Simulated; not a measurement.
Input

```yaml
crystal:
  lattice:
    - [0.0, 2.6835360171, 2.6835360171]
    - [2.6835360171, 0.0, 2.6835360171]
    - [2.6835360171, 2.6835360171, 0.0]
  atoms:
    - { symbol: Cu, position: [0.125, 0.125, 0.125] }
    - { symbol: Cu, position: [0.875, 0.875, 0.875] }
hamiltonian:
  xc: pbesol
  pseudopotentials:
    kind: paw
    paw:
      Cu: "pseudopotentials/Cu.paw"
basis:
  ecutwfc: 420
  fft_grid_basis: typed
kpoints:
  mp_grid: { grid: [17, 17, 17], shift: [0, 0, 0] }
magnetization:
  spin_polarized: false
scf:
  occupations: { method: fermi_dirac, width: 0.1 }
output:
  stress: true
```

Output

```
Warning: the record states the generating functional pbe (its physics header spells it `PBE`), which answers neither for hamiltonian.xc's functional nor for the pbesol family's — results may be inconsistent (PPs are generated against a specific XC)
Engine: dft, x86_64-unknown-linux-gnu
Pseudopotentials: kind: paw
Pseudopotential: Cu, paw, valence charge 19, recommended cutoff 420 eV (normal) 
Functional definition: PBEsol
  exchange = pbesol_x
  correlation = pbesol_c
Crystal: 2 atoms, lattice volume = 38.650 Å³
Basis set: ecut = 420 eV, 749 PW (Γ)
Bands: 23, of which v1, the nominal top of the filled ones, is band 19 counted from 1 (18 counted from 0)
Symmetry: 48 space group operations
Space group: Fd-3m (ITA 227), of the structure as read, at distance tolerance 3.4e-5 Å
k-points: 165 of 4913
Non-local potential: Cu, projectors of the file, l = 0: 3, l = 1: 2, l = 2: 3, l = 3: 1
PAW form: soft (Blöchl's): semilocal exchange-correlation on the pseudo side does not see the compensation charge
PAW frozen core: Cu, regenerated for the run's functional, and the local potential with it (the file was generated under x = pbe(κ = 0.804, μ = 0.2195149727645171), c = pbe(β = 0.06672455060314922))
PAW one-centre angular grid: Cu, 590 points (default); XC on 64 Gauss nodes
Initial density: superposition of atomic densities (neutral atoms: chi_scale 0, normalization atom), corrected by the library's trained network
Initial wavefunctions: pseudopotential atomic-orbital guess
Functional: x = pbesol(κ = 0.804, μ = 0.12345679012345678), c = pbesol(β = 0.046)
SCF iter   1: F=—  HF=-13175.123040 eV  |F-HF|=—  |Δ(HF+E_count)|=         —  Δρ=1.34e-2  dr2=3.56e-2  ethr=1.77e-3  ⟨swp⟩=5.4  Hψ=14329  notcnv=0
SCF iter   2: F=—  HF=-13175.122381 eV  |F-HF|=—  |Δ(HF+E_count)|=   6.59e-4  Δρ=1.02e-2  dr2=2.18e-2  ethr=9.36e-5  ⟨swp⟩=3.0  Hψ=8890  notcnv=0
SCF iter   3: F=—  HF=-13175.115456 eV  |F-HF|=—  |Δ(HF+E_count)|=   6.92e-3  Δρ=1.19e-3  dr2=2.35e-4  ethr=5.74e-5  ⟨swp⟩=2.0  Hψ=6152  notcnv=0
SCF iter   4: F=—  HF=-13175.115387 eV  |F-HF|=—  |Δ(HF+E_count)|=   6.89e-5  Δρ=1.62e-4  dr2=5.24e-6  ethr=6.19e-7  ⟨swp⟩=2.2  Hψ=4972  notcnv=0
SCF iter   5: F=—  HF=-13175.115402 eV  |F-HF|=—  |Δ(HF+E_count)|=   1.44e-5  Δρ=1.70e-4  dr2=7.20e-6  ethr=1.38e-8  ⟨swp⟩=2.0  Hψ=5611  notcnv=0
SCF iter   6: F=—  HF=-13175.115402 eV  |F-HF|=—  |Δ(HF+E_count)|=   1.72e-7  Δρ=1.87e-5  dr2=1.00e-7  ethr=1.38e-8  ⟨swp⟩=2.0  Hψ=5312  notcnv=0
SCF iter   7: F=-13175.115402 eV  HF=-13175.115402 eV  |F-HF|=7.49e-10  |Δ(HF+E_count)|=   6.52e-8  Δρ=4.07e-6  dr2=6.37e-9  ethr=2.63e-10  ⟨swp⟩=4.0  Hψ=13040  notcnv=0
SCF 1 converged in 7 iterations: F = -13175.115402 eV  dr2 = 6.37e-9
SCF converged after 7 iterations
Free energy (F): -13175.115402 eV
Harris-Foulkes:  -13175.115402 eV  (|F-HF|=7.49e-10)
Internal energy: -13175.088314 eV  (E = F + TS)
E sigma→0 (E₀):  -13175.101858 eV
Entropy (-TS):   -0.027088 eV (-13.544 meV/atom)
Fermi energy:    8.112845 eV
--- Per-component energies (eV) ---
  E_band       = -1019.167184
  E_kinetic    = 598.853757
  E_local      = -10557.846575  (includes V_loc(G=0)·N_el)
  E_nonlocal   = 791.965805
  E_hartree    = 4643.414021
  E_xc         = -173.637287
  E_vxc        = -224.898187  (∫ρ·V_xc dr)
  E_paw        = -3260.873292  (= ΣΔE_a)
  E_vpaw       = -914.062612  (= ΣTr[D̂ρ^β])
  E_aug_tail   = 0.000475  (compensation charges beyond the density's cutoff)
  E_ewald      = -5217.377624
  E_core_change = 0.412404  (= ΣΔE_core)
  E_smearing   = -0.027088  (= −TS)
  E_closure    = -0.000000  (closes the sum)
  Σ components = -13175.115402   (vs F -13175.115402, Δ=0.00e0)
--- Stress (GPa, compression-positive) ---
       -4.293656      -0.000000      -0.000000
        0.000000      -4.293656      -0.000000
       -0.000000      -0.000000      -4.293656
  P = ⅓ Tr σ = -4.2937 GPa (-42.937 kbar)
```

The PBEsol equation of state behind this (2 atoms in its input) took 2.2 s on 2 threads (processor not recorded). The program was a development build.
